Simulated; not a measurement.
Notes on LaSi$_{2}$Ru$_{3}$

```xyz
6
Lattice="2.9870 5.1736 0.0000 -2.9870 5.1736 0.0000 0.0000 0.0000 3.2038" Properties=species:S:1:pos:R:3 pbc="T T T"
Si   -0.0003    3.4492    0.0000
Si   -0.0003    6.8979    0.0000
Ru    0.0000    5.1736    1.6019
Ru    1.4935    2.5868    1.6019
Ru   -1.4935    2.5868    1.6019
La    0.0000    0.0000    0.0000
```

Method: PBE, no spin polarisation; PAW, plane waves to 420 eV, 7×7×10 Γ-centred mesh, fermi-dirac occupations (width 0.0304 eV), atoms fixed.

- Formation energy: -0.60 eV an atom against the elements' usual phases (free molecules for gases, crystals otherwise, with no correction for O₂ or N₂), so it is bound against them; other compounds may still compete. Relaxing would lower it.
- Charges: Bader charges in e: La +1.42, Si +0.63, Ru -0.89. In the mean La gives up most and Ru takes most.
- Electronic structure: It is a metal, with about 2.5 states/eV a cell as the mean within 0.25 eV of the Fermi level, mostly Ru d (58 %) and La d (16 %).
- Stress: The pressure is 5.2 GPa (compression positive), so with the atoms held at these fractions the cell would first expand. The principal stresses 2.9, 2.9, 9.7 GPa differ, so its shape would change too.
- Forces: The forces vanish by the symmetry of the sites.

Origin: a known structure type with other elements, at an estimated volume, so it need not be a known compound. Caveats: f levels without a U or exact exchange are poorly placed.

The run behind this (6 atoms in its input) took 58 s of wall time on one thread (processor not recorded). The program was a development build.
